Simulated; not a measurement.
Input

```yaml
crystal:
  lattice:
    - [-1.9464185914, 1.9464185914, 1.9464185914]
    - [1.9464185914, -1.9464185914, 1.9464185914]
    - [1.9464185914, 1.9464185914, -1.9464185914]
  atoms:
    - { symbol: Lu, position: [0.0, 0.0, 0.0] }
hamiltonian:
  xc: revpbe
  pseudopotentials:
    kind: paw
    paw:
      Lu: "pseudopotentials/Lu.paw"
basis:
  ecutwfc: 420
  fft_grid_basis: typed
kpoints:
  mp_grid: { grid: [11, 11, 11], shift: [0, 0, 0] }
magnetization:
  spin_polarized: false
scf:
  occupations: { method: fermi_dirac, width: 0.1 }
relax:
  max_steps: 60
  f_tol: 0.01
  cell: {}
output:
  write_density: true
  write_potential: true
  elf: true
  volumetric_format: npy
```

Output

```
Engine: dft, aarch64-unknown-linux-gnu
Pseudopotentials: kind: paw
Pseudopotential: Lu, paw, valence charge 25, recommended cutoff 420 eV (normal) 
Functional definition: revPBE
  parameter kappa = 1.245
  parameter beta = 0.06672455060314922
  exchange = pbe_x(kappa = kappa, mu = beta*pi^2/3)
  correlation = pbe_c(beta = beta)
Crystal: 1 atoms, lattice volume = 29.496 Å³
Basis set: ecut = 420 eV, 603 PW (Γ), exchange–correlation on 48×48×48 points (8 copies of the dense FFT grid, shifted against one another)
Bands: 17, of which v1, the nominal top of the filled ones, is band 13 counted from 1 (12 counted from 0)
Symmetry: 48 space group operations
Space group: Im-3m (ITA 229), of the structure as read, at distance tolerance 3.1e-5 Å
k-points: 56 of 1331
Non-local potential: Lu, projectors of the file, l = 0: 3, l = 1: 2, l = 2: 2, l = 3: 3
PAW form: soft (Blöchl's): semilocal exchange-correlation on the pseudo side does not see the compensation charge
PAW frozen core: Lu, regenerated for the run's functional, and the local potential with it (the file was generated under x = pbe(κ = 0.804, μ = 0.2195149727645171), c = pbe(β = 0.06672455060314922))
PAW one-centre angular grid: Lu, 590 points (default); XC on 64 Gauss nodes
Initial density: superposition of atomic densities (neutral atoms: chi_scale 0, normalization atom), corrected by the library's trained network
Initial wavefunctions: pseudopotential atomic-orbital guess
Functional: x = revpbe(κ = 1.245, μ = 0.2195149727645171), c = pbe(β = 0.06672455060314922)
SCF iter   1: F=—  HF=-14741.094211 eV  |F-HF|=—  |Δ(HF+E_count)|=         —  Δρ=2.45e-3  dr2=1.02e-3  ethr=1.77e-3  ⟨swp⟩=5.4  Hψ=5199  notcnv=0
SCF iter   2: F=—  HF=-14741.092460 eV  |F-HF|=—  |Δ(HF+E_count)|=   1.75e-3  Δρ=1.70e-3  dr2=6.54e-4  ethr=4.07e-6  ⟨swp⟩=3.8  Hψ=3122  notcnv=0
SCF iter   3: F=—  HF=-14741.091286 eV  |F-HF|=—  |Δ(HF+E_count)|=   1.17e-3  Δρ=1.20e-3  dr2=3.10e-4  ethr=2.62e-6  ⟨swp⟩=3.1  Hψ=1985  notcnv=0
SCF iter   4: F=—  HF=-14741.091286 eV  |F-HF|=—  |Δ(HF+E_count)|=   8.12e-8  Δρ=8.27e-4  dr2=1.36e-4  ethr=1.24e-6  ⟨swp⟩=2.6  Hψ=1958  notcnv=0
SCF iter   5: F=—  HF=-14741.091351 eV  |F-HF|=—  |Δ(HF+E_count)|=   6.47e-5  Δρ=2.05e-4  dr2=6.40e-6  ethr=5.46e-7  ⟨swp⟩=2.0  Hψ=1455  notcnv=0
SCF iter   6: F=—  HF=-14741.091318 eV  |F-HF|=—  |Δ(HF+E_count)|=   3.27e-5  Δρ=8.46e-5  dr2=7.95e-7  ethr=2.56e-8  ⟨swp⟩=3.2  Hψ=2049  notcnv=0
SCF iter   7: F=—  HF=-14741.091298 eV  |F-HF|=—  |Δ(HF+E_count)|=   2.01e-5  Δρ=3.26e-5  dr2=7.41e-8  ethr=3.18e-9  ⟨swp⟩=3.3  Hψ=2389  notcnv=0
SCF iter   8: F=-14741.091297 eV  HF=-14741.091297 eV  |F-HF|=3.14e-9  |Δ(HF+E_count)|=   3.61e-7  Δρ=5.36e-6  dr2=3.72e-9  ethr=2.96e-10  ⟨swp⟩=12.7  Hψ=10270  notcnv=0
...
SCF iter   4: F=—  HF=-14741.098322 eV  |F-HF|=—  |Δ(HF+E_count)|=   4.03e-6  Δρ=5.00e-6  dr2=1.16e-9  ethr=2.89e-10  ⟨swp⟩=2.0  Hψ=1561  notcnv=0
SCF iter   5: F=—  HF=-14741.098322 eV  |F-HF|=—  |Δ(HF+E_count)|=   1.80e-8  Δρ=1.59e-6  dr2=2.36e-10  ethr=4.65e-12  ⟨swp⟩=3.4  Hψ=2104  notcnv=0
SCF iter   6: F=—  HF=-14741.098322 eV  |F-HF|=—  |Δ(HF+E_count)|=   1.47e-9  Δρ=3.17e-7  dr2=2.39e-11  ethr=1.00e-12  ⟨swp⟩=2.1  Hψ=1583  notcnv=0
SCF iter   7: F=-14741.098322 eV  HF=-14741.098322 eV  |F-HF|=3.64e-12  |Δ(HF+E_count)|=  3.64e-12  Δρ=1.05e-7  dr2=3.13e-12  ethr=1.00e-12  ⟨swp⟩=7.5  Hψ=5570  notcnv=0
SCF 4 converged in 7 iterations: F = -14741.098322 eV  dr2 = 3.13e-12
relax step   4: F+E_penalty+E_count = -14741.09832240 eV  Δ(F+E_penalty+E_count) = -3.636e-4 eV  max|allowed force component| = 0.000e0 eV/Å  Δτ_max = 0.0000 Å  P = +0.011 GPa  Ω = 30.752 Å³  stress off target by 1.10e-2 GPa  SCF on the basis re-selected at this cell (its energy is not comparable with the rows above)  (7 SCF iters)
basis re-selected at this cell: Δ(F+E_penalty+E_count) = -3.636e-4 eV, ΔP = +0.008 GPa vs the last step (what re-selecting the basis moved, of the pressure what is left beyond the Pulay correction that the steps carried, after the strain that the cell walked since its last selection, with what the two solves' SCF thresholds leave and, on support functions, any second-order correction that the steps lacked; it is no measure of the basis error at this ecutwfc). This SCF's stress stands 1.10e-2 GPa from its target on what of the cell is left free (relax.cell.stress_tol is 5.00e-2 GPa) and its largest allowed force component is 0.00e0 eV/Å (relax.f_tol is 1.00e-2 eV/Å): within both
SCF converged after 7 iterations
Free energy (F): -14741.098322 eV
Harris-Foulkes:  -14741.098322 eV  (|F-HF|=3.64e-12)
Internal energy: -14741.027735 eV  (E = F + TS)
E sigma→0 (E₀):  -14741.063029 eV
Entropy (-TS):   -0.070588 eV (-70.588 meV/atom)
Fermi energy:    13.108730 eV
--- Per-component energies (eV) ---
  E_band       = -26.542749
  E_kinetic    = 416.488664
  E_local      = -6853.168432  (includes V_loc(G=0)·N_el)
  E_nonlocal   = 575.790455
  E_hartree    = 2869.075109
  E_xc         = -217.570883
  E_vxc        = -256.959046  (∫ρ·V_xc dr)
  E_paw        = -7382.847705  (= ΣΔE_a)
  E_vpaw       = 353.155207  (= ΣTr[D̂ρ^β])
  E_aug_tail   = 0.000038  (compensation charges beyond the density's cutoff)
  E_ewald      = -4148.680054
  E_core_change = -0.114926  (= ΣΔE_core)
  E_smearing   = -0.070588  (= −TS)
  E_closure    = -0.000000  (closes the sum)
  Σ components = -14741.098322   (vs F -14741.098322, Δ=0.00e0)
--- Forces (eV/Å), atoms counted from 1 ---
  atom   1  Lu     0.00000000    -0.00000000     0.00000000
  max |Σ_I F_I| component: 1.68e-30 eV/Å
--- Stress (GPa, compression-positive) ---
        0.010971       0.000000       0.000000
        0.000000       0.010971       0.000000
       -0.000000       0.000000       0.010971
  P = ⅓ Tr σ = 0.0110 GPa (0.110 kbar)
--- Band table (eV; the first three rows and the last of 56) ---
  k-point 0: bands = ["-43.4083", "-13.8683", "-13.8683", "-13.8683", "7.1059", "7.8360", "7.8360", "7.8360", "7.9170", "7.9170", "7.9170", "7.9318", "15.2250", "15.2250", "15.2250", "17.3297", "17.3297"]
  k-point 1: bands = ["-43.4063", "-13.9021", "-13.8793", "-13.8684", "7.3325", "7.8378", "7.8397", "7.8402", "7.9131", "7.9151", "7.9154", "7.9268", "15.0532", "15.1282", "15.4521", "17.0833", "17.3298"]
  k-point 2: bands = ["-43.4011", "-13.9914", "-13.9085", "-13.8684", "7.8420", "7.8501", "7.8520", "7.9020", "7.9031", "7.9117", "7.9225", "7.9781", "14.6393", "14.6890", "16.1167", "16.8655", "17.3663"]
  k-point 55: bands = ["-43.3653", "-14.1590", "-14.1534", "-14.1534", "7.8226", "7.8708", "7.8730", "7.8730", "7.9166", "7.9190", "7.9190", "11.7884", "11.8200", "17.8043", "17.8043", "18.0444", "19.1798"]
--- Relaxed structure (3 steps of the walk, 3 accepted, 1 SCFs on fresh bases) ---
  F+E_penalty+E_count = -14741.09832240 eV   max|allowed force component| = 0.000e0 eV/Å   (the final SCF, on the basis selected at the relaxed cell)
  cell:  # Å, volume = 30.7521 Å³
    - [-1.9736575400327272, 1.9736575400327272, 1.9736575400327272]
    - [1.9736575400327272, -1.9736575400327272, 1.9736575400327272]
    - [1.9736575400327272, 1.9736575400327272, -1.9736575400327272]
  atoms:
    - { symbol: Lu, position: [0.0, 0.0, 0.0] }
```

Run time: the revPBE relaxation behind this took 4.3 s of wall time on 2 threads of Arm Neoverse V1. The host was shared with other jobs. The program was a development build.
